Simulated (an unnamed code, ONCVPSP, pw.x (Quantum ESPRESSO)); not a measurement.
## Equation-of-state test of one ONCV potential (phosphorus (P))

```
Element                 : phosphorus (P)
Generator               : ONCVPSP 4.0.1.1 (patched build)
Type                    : optimised norm-conserving Vanderbilt (ONCV)
Functional              : PBE
Relativity              : scalar-relativistic
Frozen core             : [Ne]
Valence charge          : 5
Reference configuration : 3s2 3p3
Partial waves           : 3s: rc 1.60 bohr, ncon 4, nbas 7, qcut 3.4 1/bohr, local; 3p: rc 2.05 bohr, ncon 4, nbas 7, qcut 3.3 1/bohr, 1 projector; d scattering state at 0.08 Ha: rc 1.60 bohr, ncon 4, nbas 8, qcut 5.7 1/bohr, 3 projectors, debl 2.5 Ha
Local potential         : the s channel
Core correction         : Teter function, fcfact 1.75, rcfact 1.75
```

Atomic tests: cutoffs needed: 34 Ha and 45 Ha (the cutoffs (Ha) at which the residual kinetic energy of the hardest occupied pseudo-wave falls to 1 and 0.1 mHa per electron); ghost test: no bound ghost flagged; GHOST(+) flagged for d at 278.6 eV; largest excitation error: -31 meV (all-electron minus pseudo) for 3s2 3p0, out of 4 test configurations.

Crystal test: sc P in pw.x 7.5, no spin, 13³ k-points, Fermi–Dirac smearing 0.01 Ry, cutoffs 105/420 Ry. The reference is all-electron LAPW (unnamed code) with the same functional, mesh and smearing; V0 and B0 come from Birch–Murnaghan fits to the pressures at five volumes. Errors are pseudo minus all-electron; Δ is the rms difference of the E(V) curves that follow from these fits, minima aligned, over ±6 % about the mean V0. Mesh and smearing are coarse, so the numbers serve the comparison and aren't converged zero-temperature values; the lattice is a test structure that the element need not adopt.

All-electron: a0 = 2.447 Å (V0 = 14.66 Å³/atom), B0 = 113.3 GPa.

**Question.** How far does the potential miss the all-electron equation of state?

**Answer.** mean pressure error (GPa): -1.09; a0 (Å): 2.439; a0 error (%): -0.32; B0 error (%): +2.6; Δ (meV/atom): 3.5.

| V (Å³/atom) | P all-electron (GPa) | P pseudo (GPa) |
| --- | --- | --- |
| 13.890 | 7.01 | 5.77 |
| 14.255 | 3.42 | 2.24 |
| 14.621 | 0.27 | -0.83 |
| 14.987 | -2.41 | -3.42 |
| 15.352 | -4.62 | -5.56 |

**Question.** At the middle volume, how do free energy and pressure move when the wave cutoff is lowered (ecutrho kept at four times it)?

**Answer.**

| cutoff (Ry) | shift of F (meV/atom) | shift of P (GPa) |
| --- | --- | --- |
| 47 | +87.7 | -0.10 |
| 63 | +66.2 | -1.38 |
| 84 | +12.4 | -0.86 |

Input at the middle volume:

```
&control
  calculation='scf', prefix='x', pseudo_dir='./', outdir='./tmp', tstress=.true., disk_io='none'
/
&system
  ibrav=0, nat=1, ntyp=1, ecutwfc=105, ecutrho=420, nbnd=9,
  occupations='smearing', smearing='fd', degauss=0.01
/
&electrons
  conv_thr=1e-09, mixing_beta=0.4, electron_maxstep=70
/
ATOMIC_SPECIES
P 1.0 P.UPF
CELL_PARAMETERS angstrom
  2.44526365 0.00000000 0.00000000
  0.00000000 2.44526365 0.00000000
  0.00000000 0.00000000 2.44526365
ATOMIC_POSITIONS crystal
P 0.0000 0.0000 0.0000
K_POINTS automatic
13 13 13 0 0 0
```

```bash
pw.x < P.scf.in > P.scf.out
```

Lines of the output:

```
Message from routine setup:
     using ibrav=0 with symmetry is DISCOURAGED, use correct ibrav instead
     lattice parameter (alat)  =       4.6209  a.u.
     unit-cell volume          =      98.6674 (a.u.)^3
     number of electrons       =         5.00
     number of Kohn-Sham states=            9
     kinetic-energy cutoff     =     105.0000  Ry
     charge density cutoff     =     420.0000  Ry
     scf convergence threshold =      1.0E-09
     Exchange-correlation= PBE
     number of k points=    84  Fermi-Dirac smearing, width (Ry)=  0.0100
     iteration #  1     ecut=   105.00 Ry     beta= 0.40
     total energy              =     -13.90585411 Ry
     estimated scf accuracy    <       0.00528872 Ry
     iteration #  2     ecut=   105.00 Ry     beta= 0.40
     total energy              =     -13.90597769 Ry
     estimated scf accuracy    <       0.00191571 Ry
     iteration #  3     ecut=   105.00 Ry     beta= 0.40
     total energy              =     -13.90599345 Ry
     estimated scf accuracy    <       0.00000102 Ry
     iteration #  4     ecut=   105.00 Ry     beta= 0.40
     total energy              =     -13.90599408 Ry
     estimated scf accuracy    <       0.00000026 Ry
     iteration #  5     ecut=   105.00 Ry     beta= 0.40
     total energy              =     -13.90599413 Ry
     estimated scf accuracy    <       0.00000002 Ry
     iteration #  6     ecut=   105.00 Ry     beta= 0.40
     total energy              =     -13.90599412 Ry
     estimated scf accuracy    <       0.00000002 Ry
     iteration #  7     ecut=   105.00 Ry     beta= 0.40
     the Fermi energy is    11.0140 ev
!    total energy              =     -13.90599412 Ry
     estimated scf accuracy    <          5.9E-10 Ry
     smearing contrib. (-TS)   =      -0.00129179 Ry
     The total energy is F=E-TS. E is the sum of the following terms:
     one-electron contribution =       5.34548033 Ry
     hartree contribution      =       0.42171150 Ry
     xc contribution           =      -4.32147207 Ry
     ewald contribution        =     -15.35042210 Ry
     convergence has been achieved in   7 iterations
          total   stress  (Ry/bohr**3)                   (kbar)     P=       -8.34
     Message from routine punch:
     Nothing written, as per user request (disk_io='none')
```

The run at the middle volume (84 k-points, 7 iterations) took about 19 s on one core of a shared host (Neoverse-N1, 64 threads, 124 GiB, load 58).
